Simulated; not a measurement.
Computed with DFT PBE, scalar-relativistic, plane waves, PAW. All cells share a 420 eV cutoff and Γ-centred k meshes spaced about 0.3 Å⁻¹ or finer (0.25 for metals, 2π included). No spin polarisation.

These relaxed cells of Ga₂PN both derive from the zinc-blende structure, more or less distorted, and differ in how P and N are arranged on its sites.

Cell 1.

```
Ga P N
1.0
     3.56658    0.00000    0.00000
     0.00000    3.56658    0.00000
     0.00000    0.00000    5.01865
Ga P N
2 1 1
Direct
  0.50000 0.00000 0.70808
  0.00000 0.50000 0.29191
  0.00000 0.00000 0.00000
  0.50000 0.50000 0.50000
```

Cell 2.

```
Ga P N
1.0
    -2.52320    2.52320    4.94980
     2.52320   -2.52320    4.94980
     2.52320    2.52320   -4.94980
Ga P N
4 2 2
Direct
  0.56734 0.62500 0.44234
  0.18266 0.12500 0.55766
  0.87500 0.43266 0.05766
  0.37500 0.81734 0.94234
  0.00000 0.00000 0.00000
  0.75000 0.25000 0.50000
  0.50000 0.50000 0.00000
  0.25000 0.75000 0.50000
```

Task: Which of the two orders is favoured, and by what margin per atom?

Result: Cell 2 (I-42d) is lower; cell 1 (P-4m2) lies 96 meV/atom higher. Cell 2, 15.8 Å³/atom, gap 1.13 eV on its mesh: Ga is surrounded by 2 N at 2.02 Å and 2 P at 2.35 Å; P has 4 Ga at 2.35 Å; around N lie 4 Ga at 2.02 Å. Cell 1, 16.0 Å³/atom, no gap on its mesh: around Ga lie 2 N at 2.07 Å and 2 P at 2.31 Å; P has 4 Ga at 2.31 Å; N has 4 Ga at 2.07 Å.

Kohn–Sham gaps at this level usually fall short of measured ones. The zero gap of P-4m2 may come from the functional, which often closes small gaps. Trial moments fell under 0.15 μB along the way in P-4m2; another start might hold them. Cells relaxed within their symmetry can be saddle points. Other orderings may lie lower.

Wall time of the runs, where recorded: PBE single point (2 runs, 4 atoms), 15 to 16 s each; PBE cell relaxation (2 runs, 4 to 8 atoms), 87 s to 2.1 min each. They ran on one thread of Intel Xeon Platinum 8259CL (Skylake/Cascade Lake). Launch command: `dft run input.yaml --threads 1 --pin off --max-ram 2560MiB --backend cpu --events-out ev --progress --plain --runs-dir out`. The times give a sense of scale, and aren't a controlled comparison. The hosts were shared, and the program was a development build.
